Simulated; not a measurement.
Rb₂ClF (ordering on rocksalt) under strain

An ordered 4-atom cell of Rb₂ClF on the rocksalt lattice (R-3m), relaxed with r2SCAN in a plane-wave code. Space group R-3m (No. 166), trigonal; a = 4.295 Å, c = 21.400 Å in the conventional setting, 28.49 Å³ an atom. Around F lie 6 Rb at 2.90 Å; around Cl lie 6 Rb at 3.23 Å; around Rb lie 3 F at 2.90 Å and 3 Cl at 3.23 Å.

The axes x, y and z are those of this cell:
```yaml
crystal:
  lattice:
    - [2.14755, 1.23989, 7.13338]
    - [-2.14755, 1.23989, 7.13338]
    - [0.00000, -2.47978, 7.13338]
  atoms:
    - { symbol: F, position: [0.00000, 0.00000, 0.00000] }
    - { symbol: Cl, position: [0.50000, 0.50000, 0.50000] }
    - { symbol: Rb, position: [0.26339, 0.26339, 0.26339] }
    - { symbol: Rb, position: [0.73661, 0.73661, 0.73661] }
```

Unstrained: The PBE gap is direct at Γ: 4.885 eV. The r2SCAN gap is direct at Γ: 5.491 eV. Meshes: PBE 8×8×8, r2SCAN 8×8×8. Strains are changes of length per length. After each strain the atoms were relaxed again with r2SCAN within the symmetry that the strain leaves, so tilts or polar shifts that break it weren't tested; points keep the names that they have in the unstrained zone. (Calculated; spin-unpolarised; the phase may be known or hypothetical.)

Changes of the least gap in eV (an overlap counts as a negative gap):

| strain | volume change (%) | space group | PBE | r2SCAN | energy rise, r2SCAN (meV/atom) |
| --- | --- | --- | --- | --- | --- |
| epitaxial -2.74 % in the xy plane, free normal strain +2.80 % | -2.8 | R-3m | -0.077 | -0.088 | 4.0 |

Epitaxial -2.74 % in the xy plane, free normal strain +2.80 %. r2SCAN: the gap goes from 5.491 to 5.403 eV (-0.088 eV); with r2SCAN the top three valence levels at Γ, grouped 2+1 from the top over 407 meV, become 2+1 over 549 meV. Stress change with r2SCAN, compression positive: xx +0.88, yy +0.88, zz +0.02 GPa.

The splittings at Γ are without spin-orbit coupling, which regroups them where it is of like size or larger.

Wall-clock times with 4 atoms in the input: PBE single point, 9.2 s on 4 threads; PBE band structure, 9.4 s on 2 threads; r2SCAN single point (2 runs), 17 to 18 s each on 2 to 4 threads; r2SCAN relaxation, 36 s on 2 threads; PBE relaxation, 40 s on 2 threads. The processor wasn't recorded. The times give a sense of scale, and aren't a controlled comparison. The program was a development build.
